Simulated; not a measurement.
Computed with an electronic-structure code, DFT PBE, scalar-relativistic, plane waves, PAW. The screen uses 420 eV, coarse Γ-centred meshes (up to 0.6 Å⁻¹ on the start cell), Gaussian smearing of 0.2 eV, tolerances of 0.08 eV/Å and 0.8 GPa and 16 steps at most, with the symmetry of each start kept. No spin polarisation. Energies are free energies per atom, good to about 0.1 eV/atom between metallic cells, end volumes are rough, and groups of ends are read at 0.1 Å.

Two trial cells of MgRe, not yet relaxed:

A.

```
Mg Re
1.0
     3.14222    0.00000    0.00000
    -1.57111    2.72124    0.00000
     0.00000    0.00000    5.03928
Mg Re
1 1
Direct
  0.33333 0.66667 0.00000
  0.66667 0.33333 0.50000
```

B.

```
Mg Re
1.0
     4.24445    0.00000    0.00000
    -2.12223    3.67580    0.00000
     0.00000    0.00000    5.10228
Mg Re
2 2
Direct
  0.33333 0.66667 0.50000
  0.66667 0.33333 0.50000
  0.00000 0.00000 0.73823
  0.00000 0.00000 0.26177
```

Question: Does the order of the two change on relaxation?

Answer: As given, A is lower by 0.69 eV/atom. Relaxed, A is lower by 0.97 eV/atom, so the order holds. A goes from P-6m2 at 21.5 Å³/atom to P-6m2 at 16.1 Å³/atom and gains 0.61 eV/atom. B goes from P6/mmm at 19.9 Å³/atom to P6/mmm at 22.9 Å³/atom and gains 0.33 eV/atom. The closest pair in A goes from Mg–Re at 3.10 Å to Mg–Mg and Re–Re at 2.80 Å. The closest pair in B goes from Re–Re at 2.43 Å to Re–Re at 2.36 Å. At the end: counting all near atoms (those within 1.25 times the shortest distance at each site), A has Mg 12, Re 12 and B has Mg 9, Re 2. The lowest end among all the guesses of this search lies 0.20 eV/atom under the better of the two.

Spin–orbit coupling, which can matter for Re, is left out.

Of two of the runs behind this (PBE cell relaxation; inputs of 2 to 4 atoms), the shorter needed 38 s of wall time and the longer 49 s, on one thread of Intel Xeon at 2.5 GHz (Skylake/Cascade Lake). Launch command: `dft run input.yaml --threads 1 --pin off --max-ram 2560MiB --backend cpu --events-out ev --progress --plain --runs-dir out`. The hosts were shared, so the times are rough. The program was a development build.
